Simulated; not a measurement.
Theory: DFT PBE, scalar-relativistic, plane waves, PAW. All cells share a 420 eV cutoff and Γ-centred k meshes spaced at most about 0.3 Å⁻¹ (about 0.25 or finer for metals, 2π included). No spin polarisation.

Temperature and zero-point effects are left out.

Question: Order these relaxed structures of Ge3Te2S by energy, lowest first, with the energy over the lowest of them.
A.

Space group P6/mmm (No. 191). a = 9.952 Å, b = 9.952 Å, c = 2.791 Å, α = 90.00°, β = 90.00°, γ = 120.00°
| atom | site | symmetry | x | y | z |
| --- | --- | --- | --- | --- | --- |
| Ge | 3g | mmm | 0.5000 | 0.0000 | 0.5000 |
| Te | 2d | -6m2 | 0.3333 | 0.6667 | 0.5000 |
| S | 1b | 6/mmm | 0.0000 | 0.0000 | 0.5000 |

B.

Space group P-4m2 (No. 115). a = 4.055 Å, b = 4.055 Å, c = 9.507 Å, α = 90.00°, β = 90.00°, γ = 90.00°
| atom | site | symmetry | x | y | z |
| --- | --- | --- | --- | --- | --- |
| Ge | 2g | 2mm. | 0.5000 | 0.0000 | 0.6192 |
| Ge | 1b | -4m2 | 0.5000 | 0.5000 | 0.0000 |
| Te | 2g | 2mm. | 0.5000 | 0.0000 | 0.3255 |
| S | 1a | -4m2 | 0.0000 | 0.0000 | 0.0000 |

C.

Space group P6mm (No. 183). a = 6.301 Å, b = 6.301 Å, c = 5.691 Å, α = 90.00°, β = 90.00°, γ = 120.00°
```json
{"atom": "Ge", "site": "3c", "symmetry": "2mm", "x": "0.0000", "y": "0.5000", "z": "0.9689"}
{"atom": "Te", "site": "2b", "symmetry": "3m.", "x": "0.6667", "y": "0.3333", "z": "0.6184"}
{"atom": "S", "site": "1a", "symmetry": "6mm", "x": "0.0000", "y": "0.0000", "z": "0.0264"}
```

D.

Space group R-3m:H (No. 166). a = 6.765 Å, b = 6.765 Å, c = 11.229 Å, α = 90.00°, β = 90.00°, γ = 120.00°
| atom | site | symmetry | x | y | z |
| --- | --- | --- | --- | --- | --- |
| Ge | 9d | .2/m | 0.1667 | 0.3333 | 0.8333 |
| Te | 6c | 3m | 0.3333 | 0.6667 | 0.0269 |
| S | 3a | -3m | 0.0000 | 0.0000 | 0.0000 |

E.

Space group Cmmm (No. 65). a = 5.659 Å, b = 10.999 Å, c = 5.863 Å, α = 90.00°, β = 90.00°, γ = 90.00°
```tsv
atom	site	symmetry	x	y	z
Ge	2b	mmm	0.5000	0.0000	0.0000
Ge	4j	m2m	0.0000	0.7327	0.5000
Te	2d	mmm	0.0000	0.0000	0.5000
Te	2a	mmm	0.0000	0.0000	0.0000
S	2c	mmm	0.5000	0.0000	0.5000
```

Answer: B (0 meV/atom), D (92 meV/atom), C (172 meV/atom), E (311 meV/atom), A (668 meV/atom). Counting Ge or Te atoms around S (for each partner element, those within 1.25 times its shortest distance or 1.15 times the sum of covalent radii, where it is the nearest in units of that sum or under 1.3; a plus sign parts groups by distance over the sum of covalent radii; the shortest distance is added where it exceeds 1.18 times the sum of covalent radii): B has S 4 from 2.9 Å; D has S 6 from 2.7 Å; C has S 6 from 3.2 Å; E has S 6; A has S 6+12 from 5.0 Å. E holds Te–Te chains (shortest 2.93 Å); A holds Te–Te chains (shortest 2.79 Å) (bonds between like non-metal atoms; other contacts aren't counted). All come from invented guesses. Even the lowest of the cells shown lies +0.13 eV/atom against the elements.

Weakly bound directions are ill-defined at this level, which has no dispersion term (P-4m2, P6mm), and this can change margins and order among such cells. Spin–orbit coupling, which can matter for Te, is left out. Cells relaxed within their symmetry can be saddle points. Some candidate types were left out of the draw beforehand, so a known form may be missing.
